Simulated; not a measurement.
## Calculated with an electronic-structure code: KAlO₂, settings compared

input.yaml:

```yaml
crystal:
  lattice:
    - [0.0, 3.913079, 3.913079]
    - [3.913079, 0.0, 3.913079]
    - [3.913079, 3.913079, 0.0]
  atoms:
    - { symbol: O, position: [0.125, 0.125, 0.125] }
    - { symbol: O, position: [0.625, 0.125, 0.125] }
    - { symbol: O, position: [0.125, 0.125, 0.625] }
    - { symbol: O, position: [0.125, 0.625, 0.125] }
    - { symbol: Al, position: [0.0, 0.0, 0.0] }
    - { symbol: Al, position: [0.25, 0.25, 0.25] }
    - { symbol: K, position: [0.5, 0.5, 0.5] }
    - { symbol: K, position: [0.75, 0.75, 0.75] }
  symmetry: { tolerance: 0.0003 }
kpoints:
  mp_grid: { grid: [4, 4, 4], shift: [0, 0, 0] }
magnetization:
  spin_polarized: false
scf:
  occupations: { method: methfessel_paxton, width: 0.0254 }
hamiltonian:
  pseudopotentials: { kind: paw }
  xc: pbe
basis:
  ecutwfc: 420
output:
  forces: true
  stress: true
  eigenvalues: true
  write_density: true
  write_potential: true
  elf: true
  volumetric_format: npy
```

Launch command:

```bash
dft run input.yaml --threads 1 --pin off --max-ram 2560MiB --backend cpu --events-out ev --progress --plain --runs-dir out
```

Origin of the cell: a known structure type with other elements, at an estimated volume, so it need not be a known compound.

Output of this run (shortened):

```
SCF iter   1: F=—  HF=-6429.945242 eV  Δρ=6.54e-4  dr2=1.42e-4  defer=2
SCF iter   2: F=—  HF=-6429.945698 eV  S|Δr|=    0.00e0  Δρ=3.61e-4  dr2=1.18e-4  defer=8
SCF iter   3: F=—  HF=-6429.945949 eV  S|Δr|=    0.00e0  Δρ=2.49e-4  dr2=3.83e-5  defer=8
SCF iter   4: F=—  HF=-6429.945507 eV  S|Δr|=    0.00e0  Δρ=7.94e-5  dr2=3.99e-6  defer=8
SCF iter   5: F=-6429.945511 eV  HF=-6429.945511 eV  S|Δr|=    0.00e0  Δρ=7.63e-6  dr2=5.90e-8
SCF 1 converged in 5 iterations: F = -6429.945511 eV  dr2 = 5.90e-8
SCF converged after 5 iterations
Stability not checked: this state was not tested for a lower state beside it, because cold or Methfessel-Paxton smearing, or corrected tetrahedra, fill the levels in a way that the test cannot read (fill_not_monotonic; […]
Free energy (F): -6429.945511 eV
Harris-Foulkes:  -6429.945511 eV  (|F-HF|=8.45e-8)
Internal energy: -6429.945511 eV  (E = F + TS)
E sigma→0 (E₀):  -6429.945511 eV
Fermi energy:    6.467474 eV
--- Per-component energies (eV) ---
  E_band       = -233.210390
  E_kinetic    = 1278.177529
  E_local      = -2621.750083  (includes V_loc(G=0)·N_el)
  E_nonlocal   = 239.604198
  E_hartree    = 928.390384
  E_xc         = -652.406622
  E_vxc        = -773.742083  (∫ρ·V_xc dr)
  E_paw        = -3134.997473  (= ΣΔE_a)
  E_vpaw       = -212.288162  (= ΣTr[D̂ρ^β])
  E_aug_tail   = 0.009923  (compensation charges beyond the density's cutoff)
  E_ewald      = -2466.973366
  E_smearing   = -0.000000  (= −TS)
  Σ components = -6429.945511   (vs F -6429.945511, Δ=0.00e0)
--- Forces (eV/Å), atoms counted from 1 ---
  atom   1  O      0.000000    -0.000000     0.000000
  atom   2  O      0.000000    -0.000000    -0.000000
  atom   3  O      0.000000    -0.000000    -0.000000
  atom   4  O      0.000000    -0.000000    -0.000000
  atom   5  Al    -0.000000     0.000000     0.000000
  atom   6  Al    -0.000000     0.000000    -0.000000
  atom   7  K     -0.000000     0.000000     0.000000
  atom   8  K     -0.000000    -0.000000    -0.000000
  max |Σ_I F_I| component: 2.43e-17 eV/Å
--- Stress (GPa, compression-positive) ---
        9.867820      -0.000000      -0.000000
        0.000000       9.867820       0.000000
       -0.000000       0.000000       9.867820
  P = ⅓ Tr σ = 9.8678 GPa (98.678 kbar)
```

The same input was run again with these changes:

1. `scf.lower_state_search` default → "off"; `scf.occupations.method` methfessel_paxton → gaussian; `scf.occupations.width` 0.0254 → 0.01
2. `scf.mixing.algorithm` default → broyden; `scf.mixing.beta` default → 0.5; `scf.mixing.ndim` default → 4; `scf.algorithm` default → density_mixing; `hamiltonian.xc` pbe → r2scan
3. `basis.ecutrho_ratio` default → 4; `crystal.symmetry` { tolerance: 0.0003 } → { detect: false }; `accuracy` default → medium
4. `magnetization` { spin_polarized: false } → { spin_polarized: true, spin_orbit: true }; `hamiltonian.pseudopotentials` { kind: paw } → { kind: nc }; `scf.max_iter` default → 80; typed moments: none

```csv
run,end,SCF iterations,P (GPa),max force component (eV/Å),moment (μB),ΔE(σ→0) (meV/atom)
base,converged,5,9.87,0.000,–,0
1,converged,6,9.87,0.000,–,0.00
2,converged,8,6.50,0.000,–,–
3,converged,5,9.87,0.000,–,0.00
4,input refused,0,–,–,–,–
```

Energies are compared only where functional, datasets, charge and starting cell are the same.

Run 2: the cutoff lies below the datasets' advice.

The base run took 1.6 s of wall time on 1 CPU thread(s) of a shared host, from the program's own first density.
